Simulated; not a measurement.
# ⁴⁹Ti NMR of the central transition in TiH₈N₂F₆

Cell: a structure deposited in the COD, ions relaxed with PBE at fixed cell.

```cif
data_TiH8N2F6
_symmetry_space_group_name_H-M 'P-3m1'
_symmetry_Int_Tables_number 164
_cell_length_a 5.9200
_cell_length_b 5.9200
_cell_length_c 4.7020
_cell_angle_alpha 90.000
_cell_angle_beta 90.000
_cell_angle_gamma 120.000
loop_
_atom_site_label
_atom_site_type_symbol
_atom_site_symmetry_multiplicity
_atom_site_Wyckoff_symbol
_atom_site_fract_x
_atom_site_fract_y
_atom_site_fract_z
Ti Ti 1 a 0.0000 0.0000 0.0000
H2 H 2 d 0.6667 0.3333 0.9106
H4 H 6 i 0.7610 0.5220 0.6163
N N 2 d 0.6667 0.3333 0.6919
F F 6 i 0.3030 0.1515 0.2276
```

One atom of each set is listed.

Method: Kohn–Sham DFT, r2SCAN, plane waves and PAW, scalar-relativistic, 500 eV cutoff, Γ-centred 5×5×5 k-points, Fermi–Dirac smearing 0.02 eV.

⁴⁹Ti has I = 7/2 and Q = 247.0 mb (Pyykkö 2018); at 23.5 T its Larmor frequency is ν₀ = 56.5 MHz. Only the quadrupole interaction is simulated: positions count from each site's isotropic chemical shift, and J coupling is left out, as are shift anisotropy and dipolar coupling, which fast spinning averages.

(1) What does the ⁴⁹Ti spectrum (fast magic-angle spinning) show for each site?

Results:

(1) 

| site | first shell | C_Q (MHz) | η | P_Q (MHz) | δ_QIS (ppm) | breadth (kHz) |
| --- | --- | --- | --- | --- | --- | --- |
| Ti | 6 F at 1.89 Å | 3.48 | 0.00 | 3.48 | -9.65 | 1.17 |

δ_QIS = −(ν_Q²/30ν₀²)[I(I+1) − 3/4](1 + η²/3) × 10⁶ ppm with ν_Q = 3|C_Q|/[2I(2I−1)]; it falls as 1/B₀² in ppm, and the breadth as 1/B₀ in kHz.

An axis of threefold or higher order runs through Ti, so V_zz lies along it and η is zero.

The largest force is 0.3 eV/Å, so the atoms aren't at the calculated equilibrium and relaxing them would move these values. The entry's hydrogen positions were far off; the other atoms hardly move on relaxation.

The run behind this (17 atoms in its input) took 29 s on one thread of Arm Neoverse V1, with a peak memory of 0.78 GiB. The command was `dft run input.yaml --threads 1 --pin off --max-ram 3072MiB --backend cpu --events-out ev --progress --plain --runs-dir out`. The host was shared, so the time is rough. The program was a development build.
